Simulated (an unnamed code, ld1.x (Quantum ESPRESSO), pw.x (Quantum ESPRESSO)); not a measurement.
## What a changed setting does to a pw.x run (fcc N)

Potential: norm-conserving RRKJ (Kleinman–Bylander form), ld1.x (Quantum ESPRESSO) 7.5, PBE; core [He], reference 2s2 2p3; waves: 2s (bound): rc 0.95 bohr; 2p (bound): rc 1.50 bohr; local part: all-electron potential smoothed inside 1.20 bohr (lloc = -1); core correction: none.

The reference run (k-mesh 18³, cutoffs 135/540 Ry, Fermi–Dirac 0.01 Ry, mixing_beta 0.4, conv_thr 1e-9, no spin) gives 1.42 GPa at 7.602 Å³/atom, where all-electron LAPW gives 0.28 GPa. This run, with its own iteration cap, changes mixing_beta to 1.8, a wrong or extreme entry chosen on purpose.

```
&control
  calculation='scf', prefix='x', pseudo_dir='./', outdir='./tmp', tstress=.true., disk_io='none'
/
&system
  ibrav=0, nat=1, ntyp=1, ecutwfc=135, ecutrho=540, nbnd=9,
  occupations='smearing', smearing='fd', degauss=0.01
/
&electrons
  conv_thr=1e-09, mixing_beta=1.8, electron_maxstep=70
/
ATOMIC_SPECIES
N 1.0 N.UPF
CELL_PARAMETERS angstrom
  0.00000000 1.56062762 1.56062762
  1.56062762 0.00000000 1.56062762
  1.56062762 1.56062762 0.00000000
ATOMIC_POSITIONS crystal
N 0.0000 0.0000 0.0000
K_POINTS automatic
18 18 18 0 0 0
```

```bash
pw.x < N.scf.in > N.scf.out
```

How does the run end?

It converges in 5 iterations; the free energy moves by +0.0 meV/atom and the pressure by -0.01 GPa. The result is that of the reference run.

```
Message from routine setup:
     using ibrav=0 with symmetry is DISCOURAGED, use correct ibrav instead
     lattice parameter (alat)  =       4.1707  a.u.
     unit-cell volume          =      51.3008 (a.u.)^3
     number of electrons       =         5.00
     number of Kohn-Sham states=            9
     kinetic-energy cutoff     =     135.0000  Ry
     charge density cutoff     =     540.0000  Ry
     scf convergence threshold =      1.0E-09
     Exchange-correlation= PBE
     number of k points=   195  Fermi-Dirac smearing, width (Ry)=  0.0100
     iteration #  1     ecut=   135.00 Ry     beta= 1.80
     total energy              =     -19.50276130 Ry
     estimated scf accuracy    <       0.00042616 Ry
     iteration #  2     ecut=   135.00 Ry     beta= 1.80
     total energy              =     -19.50261395 Ry
     estimated scf accuracy    <       0.00089932 Ry
     iteration #  3     ecut=   135.00 Ry     beta= 1.80
     total energy              =     -19.50274231 Ry
     estimated scf accuracy    <       0.00000641 Ry
     iteration #  4     ecut=   135.00 Ry     beta= 1.80
     total energy              =     -19.50274335 Ry
     estimated scf accuracy    <          5.2E-09 Ry
     iteration #  5     ecut=   135.00 Ry     beta= 1.80
     the Fermi energy is     8.2556 ev
!    total energy              =     -19.50274335 Ry
     estimated scf accuracy    <          2.9E-10 Ry
     smearing contrib. (-TS)   =      -0.00318488 Ry
     The total energy is F=E-TS. E is the sum of the following terms:
     one-electron contribution =       2.89299469 Ry
     hartree contribution      =       1.72219563 Ry
     xc contribution           =      -4.68182567 Ry
     ewald contribution        =     -19.43292312 Ry
     convergence has been achieved in   5 iterations
          total   stress  (Ry/bohr**3)                   (kbar)     P=       14.05
     Message from routine punch:
     Nothing written, as per user request (disk_io='none')
```

The run took about 15 s on one core of a shared host (Neoverse-V1, 32 threads, 247 GiB, load 21).
